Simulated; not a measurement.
**Energy ranking of AgSb₃ structures**

Theory: DFT PBE, scalar-relativistic, plane waves, PAW. Settings: cutoff 420 eV, Γ-centred meshes spaced at most about 0.3 Å⁻¹, and about 0.25 Å⁻¹ or finer for metals (2π included), Gaussian smearing. No spin polarisation.

Formation energies are uncorrected and refer to the elements' standard structures at the same level.

Temperature and zero-point effects are left out. The comparison covers the computed candidates alone. Spin–orbit coupling, which can matter for Sb, is left out.

Invented guesses were relaxed alike, and ends that match in structure were merged. ΔE counts from the first row. Coordination counts Sb atoms around Ag (those within 1.25 times the shortest such distance or 1.15 times the sum of covalent radii, 1.27 where that leaves under three; a plus sign parts nearer from farther groups). The ends were matched against large subsets of the Crystallography Open Database and the Materials Project, so a missing match doesn't prove that a structure is unreported.

```tsv
#	reached from	type and space group	atoms	Å³/atom	coordination	ΔE (meV/atom)	gap on mesh (eV)	in databases
1	BiF3 (D0_3) type (Fm-3m)	BiF3 (D0_3), Fm-3m (No. 225)	4	25.5	Ag 8+6	0	0.00	no match
2	Cu3Au (L1_2) type (Pm-3m)	Cu3Au (L1_2), Pm-3m (No. 221)	4	25.7	Ag 12	31	0.00	no match
3	random cell	Pmmm (No. 47)	4	44.7	Ag 2	474	0.00	no match
```

The lowest: Space group Fm-3m (No. 225), cubic, a = 7.413 Å. Around Ag lie 8 Sb at 3.21 Å and 6 Sb at 3.71 Å; Sb on a site of symmetry m-3m has 8 Sb at 3.21 Å and 6 Ag at 3.71 Å; Sb on a site of symmetry -43m is surrounded by 4 Ag at 3.21 Å, 4 Sb at 3.21 Å and 6 Sb at 3.71 Å. Its energy over the elements is +0.26 eV/atom. The separate elements lie lower, so it is unstable against them. An observed structure of this formula, if there is one, may be missing.

```xyz
4
Lattice="0.0000 3.7066 3.7066 3.7066 0.0000 3.7066 3.7066 3.7066 0.0000" Properties=species:S:1:pos:R:3 pbc="T T T"
Ag    0.0000    0.0000    0.0000
Sb    3.7066    3.7066    3.7066
Sb    1.8533    1.8533    1.8533
Sb    5.5599    5.5599    5.5599
```

The second: Space group Pm-3m (No. 221), cubic, a = 4.685 Å. Ag has 12 Sb at 3.31 Å; Sb is surrounded by 4 Ag at 3.31 Å and 8 Sb at 3.31 Å. Counting Sb atoms around Ag, the first has Ag 8+6 and the second has Ag 12. Cells relaxed within their symmetry can be saddle points.

```yaml
crystal:
  lattice:
    - [4.68544, 0.00000, 0.00000]
    - [0.00000, 4.68544, 0.00000]
    - [0.00000, 0.00000, 4.68544]
  atoms:
    - { symbol: Ag, position: [0.00000, 0.00000, 0.00000] }
    - { symbol: Sb, position: [0.00000, 0.50000, 0.50000] }
    - { symbol: Sb, position: [0.50000, 0.00000, 0.50000] }
    - { symbol: Sb, position: [0.50000, 0.50000, 0.00000] }
```

Some types were kept out of the candidates beforehand, so the set may lack a known form.
